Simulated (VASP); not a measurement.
Write the native input for VASP 6.6.1 that does the following.

```
Task                   : atomic charges
Functional             : PBE
Dispersion             : TS
Potentials or basis    : VASP PAW PBE potentials, release 64 (Li_sv, H)
Cutoff                 : 520 eV
k mesh                 : 1 × 1 × 1
Occupations            : gaussian, width 0.01 eV
Spin                   : no spin polarisation
Further INCAR settings : ALGO = Normal; EDIFF = 1e-06
```

The structure of LiH (HLi) lies in POSCAR:

```
LiH
1.0
    9.0000000000      0.0000000000      0.0000000000
    0.0000000000      9.0000000000      0.0000000000
    0.0000000000      0.0000000000     11.0000000000
Li H
1 1
Direct
    0.5014444400      0.5023333300      0.4305590900
    0.5014444400      0.5023333300      0.5756227300
```

These files were run (other wordings do the same):

INCAR

```
SYSTEM = LiH
PREC = Accurate
ENCUT = 520
EDIFF = 1E-6
ISMEAR = 0
SIGMA = 0.01
LREAL = .False.
LASPH = .True.
NELM = 80
ALGO = Normal
ISIF = 2
LWAVE = .False.
LCHARG = .False.
GGA = PE
IVDW = 2
LORBIT = 11
```

KPOINTS

```
Automatic mesh
0
Gamma
  1 1 1
  0 0 0
```

Potentials or basis: VASP PAW PBE potentials, release 64 (Li_sv, H).

Launch:

```console
$ cat potpaw_PBE.64/Li_sv/POTCAR potpaw_PBE.64/H/POTCAR > POTCAR
$ mpirun -np 1 vasp_gam > vasp.out
```

It gave:

```
Largest force                                         : 0.100 eV/Å
Gap between the frontier levels                       : 2.79 eV
Valence electrons inside the program's atomic spheres : Li 2.06; H 0.51
Hirshfeld charges                                     : Li +0.41; H -0.41 e
Dispersion energy per atom                            : -0.001 eV
```

Wall time 60 s on 1 thread of Intel(R) Xeon(R) Platinum 8259CL CPU @ 2.50GHz (Skylake/Cascade Lake), on a shared host, peak memory 0.8 GiB.
